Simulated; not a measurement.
**Se started on a N site in β-Si3N4, 42 atoms, charge +1 (first site at 0.333, 0.667, 0.417 in fractions of the cell)**

All numbers come from an electronic-structure code (PAW, plane waves, no spin–orbit coupling) at the single k point (¼, ¼, ¼) without its symmetry partners. The atoms were relaxed with PBEsol in a fixed cell; other functionals are single points on those atoms unless said otherwise. The valence top and gap of the host come from its small cell on a dense mesh, with the band extrema sought between the mesh points, lined up by the mean potential, PBEsol gap 4.19 eV, HSE06 gap 5.76 eV, r²SCAN gap 4.98 eV. The charge correction uses an assumed dielectric constant of 8.

Cell: a = 7.625 Å, b = 7.625 Å, c = 8.731 Å, α = 90.00°, β = 90.00°, γ = 120.00°.

Nearest atoms after relaxation, from the placed atom (for vacancies from the middle of the vacant sites): Si at 2.16 Å, Si at 2.17 Å, Si at 2.17 Å, N at 2.88 Å, N at 2.89 Å, N at 2.90 Å, N at 2.94 Å, N at 2.94 Å.

Chemical potentials μ are those of reference phases of the elements at zero temperature by the same functional (the usual solids, diamond for C, grey Sn, and the molecules H2, N2, O2, F2, Cl2, Br2 and S8).

```tsv
functional	E(defect) − E(host) − Σ nμ + q·E_VBM (eV)	monopole (eV)	alignment (eV)	formation energy at E_F = VBM (eV)	moment (μB)	wall time, shared host
PBEsol	3.21	0.33	0.31	3.85	0 (no spin)	76 s on NVIDIA H100 (relaxation)
```

Task: Estimate the formation energy and moment that HSE06 gives on these atoms.

Result: 2.94 eV at E_F = VBM (2.28 eV before the monopole term 0.33 eV and the alignment 0.33 eV), moment 0 (no spin). r²SCAN gives 3.86 eV.

HSE06 one-electron levels near the gap (the ten most localised at most), from the host's valence top, not corrected for the charge's images:

```
level (eV)  spin  filling  atoms sharing it  element of the atom with most weight
      0.65  both     2.00               4.1                                    Se
      5.89  both     0.00              15.9                                spread
```

r²SCAN one-electron levels near the gap (the ten most localised at most), from the host's valence top, not corrected for the charge's images:

```tsv
level (eV)	spin	filling	atoms sharing it	element of the atom with most weight
0.56	both	2.00	4.3	Se
5.01	both	0.00	15.5	spread
```

All elements are taken at their own reference at once; growth conditions shift these energies, within the limits that competing phases set.

One k point and a cell of this size can leave errors of several tenths of an eV in such numbers.
